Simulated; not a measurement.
The calculation used an electronic-structure code, DFT PBE, scalar-relativistic, plane waves, PAW. All cells share a 420 eV cutoff and Γ-centred k meshes spaced at most about 0.3 Å⁻¹ (about 0.25 or finer for metals, 2π included). No spin polarisation.

All energies are static (0 K, no zero-point motion).

Two relaxed structures of Hf₂ScO₂:

A.

```xyz
5
Lattice="-1.6245 2.1950 4.9378 1.6245 -2.1950 4.9378 1.6245 2.1950 -4.9378" Properties=species:S:1:pos:R:3 pbc="T T T"
Hf    0.0000    0.0000    6.6203
Hf    0.0000    0.0000    3.2554
Sc    0.0000    0.0000    0.0000
O     1.6245    0.0000    1.5374
O     0.0000    2.1950    3.4005
```

B.

```xyz
5
Lattice="3.1720 0.0000 0.0000 -1.5860 2.7470 0.0000 0.0000 0.0000 7.9444" Properties=species:S:1:pos:R:3 pbc="T T T"
Hf    1.5860    0.9157    2.7167
Hf    0.0000    1.8313    5.2278
Sc    0.0000    0.0000    0.0000
O     1.5860    0.9157    6.7427
O     0.0000    1.8313    1.2017
```

Problem. Which is lower in energy, and by how much?

Solution. B is lower, by 159 meV/atom. A has space group Immm (No. 71), 14.1 Å³/atom and no gap on its mesh; B has space group P-3m1 (No. 164), 13.8 Å³/atom and no gap. Counting O atoms around Hf and Sc (those within 1.25 times the shortest such distance or 1.15 times the sum of covalent radii, 1.27 where that leaves under three), A has Hf 4, Sc 4 and B has Hf 3, Sc 6. In A, Hf has 2 O at 2.20 Å, 2 O at 2.36 Å, 7 Hf at 3.15–3.36 Å and 5 Sc at 3.21–3.26 Å; Sc is surrounded by 4 O at 2.24 Å, 10 Hf at 3.21–3.26 Å and 2 Sc at 3.25 Å; O has 2 Hf at 2.20 Å, 2 Sc at 2.24 Å and 2 Hf at 2.36 Å. In B, Hf has 3 O at 2.38 Å, 9 Hf at 3.11–3.17 Å and 3 Sc at 3.28 Å; Sc is surrounded by 6 O at 2.19 Å, 6 Sc at 3.17 Å and 6 Hf at 3.28 Å; O has 3 Sc at 2.19 Å and 3 Hf at 2.38 Å. Both come from invented guesses. The lowest form computed isn't among them: it has space group P6_3/mmc (No. 194), 13.9 Å³/atom and lies 26 meV/atom below the best shown.

These runs have no spin–orbit coupling, which can matter for Hf. In Immm, P-3m1 an odd number of electrons in the primitive cell allows no gap without spin; a larger cell or a magnetic state could open one. A magnetic state wasn't ruled out in cells without spin, among them Immm, P-3m1. Cells relaxed within their symmetry can be saddle points. Some candidate types were left out of the draw beforehand, so a known form may be missing.
